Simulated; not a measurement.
This is a single-point calculation with a PAW code on a MoTe₂ bilayer, stacking AB; the level of theory is r2SCAN. The geometry is the r2SCAN+rVV10 minimum.

```yaml
crystal:
  lattice:
    - [3.5422004943, 0.0, 0.0]
    - [-1.7711002472, 3.0676356134, 0.0]
    - [0.0, 0.0, 45.5343651168]
  atoms:
    - { symbol: Mo, position: [0.3333333333, 0.6666666667, 0.2291687158] }
    - { symbol: Te, position: [0.6666666667, 0.3333333333, 0.26855716] }
    - { symbol: Te, position: [0.6666666667, 0.3333333333, 0.1897783289] }
    - { symbol: Mo, position: [0.6666666667, 0.3333333333, 0.3857739476] }
    - { symbol: Te, position: [0.0, 0.0, 0.4251340038] }
    - { symbol: Te, position: [0.0, 0.0, 0.3463483843] }
  periodic: [true, true, false]
kpoints:
  mp_grid: { grid: [12, 12, 1] }
  band_path:
    path: [[0.0, 0.0, 0.0], [0.5, 0.0, 0.0], [0.3333333333, 0.3333333333, 0.0]]
    npoints: 1
hamiltonian:
  xc: r2scan
scf:
  occupations: { method: fixed }
  n_extra_bands: 5
output:
  forces: true
  stress: true
  eigenvalues: true
```

In the abridged output below, numbers in square brackets stand for lines, or ends of lines, that were taken out.
```
Pseudopotential: Mo, paw, valence charge 14, recommended cutoff 500 eV (meta_gga)
Pseudopotential: Te, paw, valence charge 16, recommended cutoff 500 eV (meta_gga)
Functional definition: r2SCAN
Crystal: 6 atoms, lattice volume = 494.785 Å³
Basis set: ecut = 500 eV, 12671 PW (Γ)
Bands: 51, of which v1, the nominal top of the filled ones, is band 46 counted from 1 (45 counted from 0)
Symmetry: 6 space group operations
Space group: P3m1 (ITA 156)
k-points: 19 of 144 (time reversal used)
NSCF: frozen V_eff on 3 k-points
Free energy (F): -37916.220168 eV
[1]
--- Forces (eV/Å), atoms counted from 1 ---
[2]
--- 2D stress c σ (N/m, compression-positive) ---
        1.628837       0.000000       0.000000
        0.000000       1.628837       0.000000
        0.000000       0.000000       0.000000
  P = ½ c Tr σ = 1.6288 N/m
--- Band table (eV; the first three rows and the last of 19) ---
[3]
```

The rows of the band table are 0: (0, 0, 0) = Γ, 1: (0, 0.083, 0), 2: (0, 1/6, 0), 18: (1/3, 1/3, 0) = K.

Q: What stood in the gaps? They hold the Fermi energy and the band table, the forces.

A:
```
[1]
Fermi energy:    -5.006716 eV
[2]
  atom   1  Mo      0.00000      0.00000    -0.01213
  atom   2  Te      0.00000      0.00000    -0.03222
  atom   3  Te      0.00000      0.00000    -0.03940
  atom   4  Mo      0.00000      0.00000      0.01210
  atom   5  Te      0.00000      0.00000      0.03940
  atom   6  Te      0.00000      0.00000      0.03227
[3]
  k-point 0: bands = […, -6.0544, -6.0544, -6.0033, -6.0033, -5.6308, -5.0151, -1.8876 (-1.8876°), -1.8876 (-1.8876°), -1.7946, -1.7946, …]
  k-point 1: bands = […, -6.1894, -6.1375, -6.0264, -5.8142, -5.6146, -5.0500, -2.2355, -2.1575, -2.0536, -1.9790, …]
  k-point 2: bands = […, -6.5031, -6.4658, -6.1528, -5.7953, -5.6657, -5.2946, -2.9480, -2.7920, -2.6788, -2.5087, …]
  k-point 18: bands = […, -8.1390, -8.0132, -6.9696, -6.8871, -5.0674, -5.0067, -3.8969, -3.8520, -3.0560, -3.0153, …]
```
Only the leading digits can be foreseen; the rest is this run's record.

With r2SCAN the gap is 1.11 eV and direct, at K. With the atoms held, the mean in-plane stress is +1.63 N/m (compression positive). The largest force is 0.04 eV/Å.

Command: `dft run input.yaml --threads 4 --pin off --max-ram 5529MiB --backend cpu --events-out ev --progress --plain --runs-dir out`. It took 36 s on 4 threads of Arm Neoverse V2, on a shared host, load about 0.9 per core; peak host memory 1.9 GiB.

Spin-unpolarised throughout. Whether this structure exists isn't addressed.

Spin-orbit coupling is left out, which matters wherever the heavy atoms make up the band edges.
